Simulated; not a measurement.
This run works on a generated trial structure, not on a known crystal.

Input and command of a plane-wave DFT calculation:

```yaml
crystal:
  lattice:
    - [3.2240923978, 0.0, 0.0]
    - [0.0, 3.2240923978, 0.0]
    - [0.0, 0.0, 9.1370038701]
  atoms:
    - { symbol: Al, position: [0.0, 0.0, 0.0] }
    - { symbol: Al, position: [0.5, 0.5, 0.2315807378] }
    - { symbol: Al, position: [0.5, 0.5, 0.7684192622] }
    - { symbol: In, position: [0.0, 0.0, 0.5] }
    - { symbol: "N", position: [0.5, 0.0, 0.3445200273] }
    - { symbol: "N", position: [0.0, 0.5, 0.6554799727] }
    - { symbol: "N", position: [0.5, 0.0, 0.8843499144] }
    - { symbol: "N", position: [0.0, 0.5, 0.1156500856] }
basis:
  ecutwfc: 420
kpoints:
  mp_grid: { grid: [8, 8, 4] }
hamiltonian:
  xc: pbe
scf:
  occupations: { method: gaussian, width: 0.02 }
output:
  forces: true
  stress: true
  eigenvalues: true
  write_density: true
  write_potential: true
  elf: true
  volumetric_format: npy
relax:
  adjacent_minimum: "off"
  f_tol: 0.01
  max_steps: 80
  cell: { stress_tol: 0.05 }
```

```bash
dft run input.yaml --threads 1 --pin off --max-ram 2560MiB --backend cpu --events-out ev --progress --plain --runs-dir out
```

Processor: Arm Neoverse N1, 1 thread, on a host shared with other jobs.

Task: How long does it run, and how much memory does it take?

Result: About 91 s, peak memory 0.39 GiB. It solves 29 bands at 45 k points (after reduction by symmetry) with about 1839 plane waves (on the last cell), in 26 SCF iterations over 4 ionic steps.
